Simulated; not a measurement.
Level: PBE, no spin polarisation; 420 eV; 9×9×9 Γ-centred mesh; fermi-dirac occupations (width 0.0167 eV); the program, fixed geometry.

Computed maps in the lattice plane spanned by a (left to right, 4.00 Å, 12 points from zero) and b (bottom to top, 4.00 Å, 12 points from zero), 90° apart, at height 0.500 along c. The fields are smooth PAW ones with compensation charges, not the true ones near nuclei.

Valence density. Digits on a logarithmic scale: 0 up to 0.03 e/Å³, each further digit a factor of 1.6, 9 from 1.3 e/Å³ up:
```
569996555555
699999655555
699999655555
699999655555
569996555555
556665556665
555555569996
655555699999
655555699999
655555699999
555555569996
556665556665
```

Task: The cell is LuCo₂Si₂. Which atoms lie within 0.2 Å of this plane, and where (fractions of a and b)?

Result: Co at (0.75, 0.25), Co at (0.25, 0.75). The whole cell:
```yaml
crystal:
  lattice:
    - [0.00000, 3.99655, 0.00000]
    - [3.99655, 0.00000, 0.00000]
    - [1.99827, 1.99827, -4.84964]
  atoms:
    - { symbol: Si, position: [0.37000, 0.37000, 0.26000] }
    - { symbol: Si, position: [0.63000, 0.63000, 0.74000] }
    - { symbol: Lu, position: [0.00000, 0.00000, 0.00000] }
    - { symbol: Co, position: [0.75000, 0.25000, 0.50000] }
    - { symbol: Co, position: [0.25000, 0.75000, 0.50000] }
```

Origin: a known structure type with other elements, at an estimated volume, so it need not be a known compound. Caveats: no spin polarisation, so a magnetic state may lie lower.

The run behind this (5 atoms in its input) took 69 s on one thread (processor not recorded). The program was a development build.
